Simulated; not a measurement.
Level of theory: DFT PBE, scalar-relativistic, plane waves, PAW. All cells share a 420 eV cutoff and Γ-centred k meshes spaced at most about 0.3 Å⁻¹ (about 0.25 or finer for metals, 2π included). No spin polarisation.

These are static total energies at zero pressure.

Question: Order these relaxed structures of Sc3Te by energy, lowest first, with the energy over the lowest of them.
A.

```cif
data_structure
_symmetry_space_group_name_H-M 'Fm-3m'
_symmetry_Int_Tables_number 225
_cell_length_a 7.1390
_cell_length_b 7.1390
_cell_length_c 7.1390
_cell_angle_alpha 90.000
_cell_angle_beta 90.000
_cell_angle_gamma 90.000
_cell_volume 363.84
loop_
_atom_site_label
_atom_site_type_symbol
_atom_site_symmetry_multiplicity
_atom_site_Wyckoff_symbol
_atom_site_fract_x
_atom_site_fract_y
_atom_site_fract_z
_atom_site_occupancy
Sc1 Sc 8 c 0.25000 0.75000 0.75000 1
Sc2 Sc 4 b 0.50000 0.00000 0.00000 1
Te1 Te 4 a 0.00000 0.00000 0.00000 1
```

B.

```cif
data_structure
_symmetry_space_group_name_H-M 'I4/mmm'
_symmetry_Int_Tables_number 139
_cell_length_a 4.3177
_cell_length_b 4.3177
_cell_length_c 9.8871
_cell_angle_alpha 90.000
_cell_angle_beta 90.000
_cell_angle_gamma 90.000
_cell_volume 184.32
loop_
_atom_site_label
_atom_site_type_symbol
_atom_site_symmetry_multiplicity
_atom_site_Wyckoff_symbol
_atom_site_fract_x
_atom_site_fract_y
_atom_site_fract_z
_atom_site_occupancy
Sc1 Sc 2 b 0.50000 0.50000 0.00000 1
Sc2 Sc 4 d 0.50000 0.00000 0.25000 1
Te1 Te 2 a 0.00000 0.00000 0.00000 1
```

Answer: B (0 meV/atom), A (262 meV/atom). Forms: B TiAl3 (D0_22) type, I4/mmm; A BiF3 (D0_3) type, Fm-3m. Counting Sc atoms around Te (those within 1.25 times the shortest such distance or 1.15 times the sum of covalent radii; a plus sign parts nearer from farther groups): B has Te 12; A has Te 8+6. Both come from invented guesses.

These runs have no spin–orbit coupling, which can matter for Te. Cells relaxed within their symmetry can be saddle points. Some types were kept out of the candidates beforehand, so the set may lack a known form.
